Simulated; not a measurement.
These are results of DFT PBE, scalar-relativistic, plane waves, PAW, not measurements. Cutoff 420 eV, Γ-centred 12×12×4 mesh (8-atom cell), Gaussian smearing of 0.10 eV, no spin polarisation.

Formation energies are uncorrected and count from the elements' standard states at the same level.

Question: Propose a candidate for a trigonal metal that holds Hg and 2 more elements, with a formation energy near −0.24 eV/atom and a density near 6.93 g/cm³, in a cell of 8 atoms.

Answer: CdHg₃Te₄, space group P3m1 (No. 156). Cd is surrounded by 4 Te at 2.87–2.88 Å; around Hg on its first site lie 4 Te at 2.88–2.89 Å; around Hg on its second site lie 4 Te at 2.88–2.89 Å; Te on its first site is surrounded by 4 Hg at 2.88–2.89 Å; 4 more sites not described.

```yaml
crystal:
  lattice:
    - [4.69268, 0.00000, 0.00000]
    - [-2.34634, 4.06398, 0.00000]
    - [0.00000, 0.00000, 15.39595]
  atoms:
    - { symbol: Cd, position: [0.33333, 0.66667, 0.49980] }
    - { symbol: Hg, position: [0.33333, 0.66667, 0.99992] }
    - { symbol: Hg, position: [0.66667, 0.33333, 0.25061] }
    - { symbol: Hg, position: [0.66667, 0.33333, 0.74969] }
    - { symbol: Te, position: [0.33333, 0.66667, 0.18760] }
    - { symbol: Te, position: [0.33333, 0.66667, 0.68686] }
    - { symbol: Te, position: [0.66667, 0.33333, 0.43837] }
    - { symbol: Te, position: [0.66667, 0.33333, 0.93716] }
```

| Item | Value |
| --- | --- |
| Volume per atom | 36.70 Å³ |
| Density | 6.93 g/cm³ |
| Energy over the elements | −0.24 eV/atom |
| Gap on the 12×12×4 mesh of the 8-atom cell | 0 eV (the bands meet within 0.015 eV) |

It was reached by relaxing an invented guess, and it needn't be the stable form of this composition. The answer needn't be unique; the calculation gave this one.

Spin–orbit coupling, which can matter for Hg and Te, is left out. The reference form of Te is held partly by dispersion forces, which this level lacks. A structure relaxed within its symmetry needn't be a true minimum.

Wall time of the runs with 8 atoms in the input, where recorded: PBE single point, 46 s; PBE cell relaxation (2 runs), 5 to 19 min each. They ran on one thread of Intel Xeon at 2.5 GHz (Skylake/Cascade Lake). Launch command: `dft run input.yaml --threads 1 --pin off --max-ram 2560MiB --backend cpu --events-out ev --progress --plain --runs-dir out`. The times give a sense of scale, and aren't a controlled comparison. The hosts were shared, and the program was a development build.
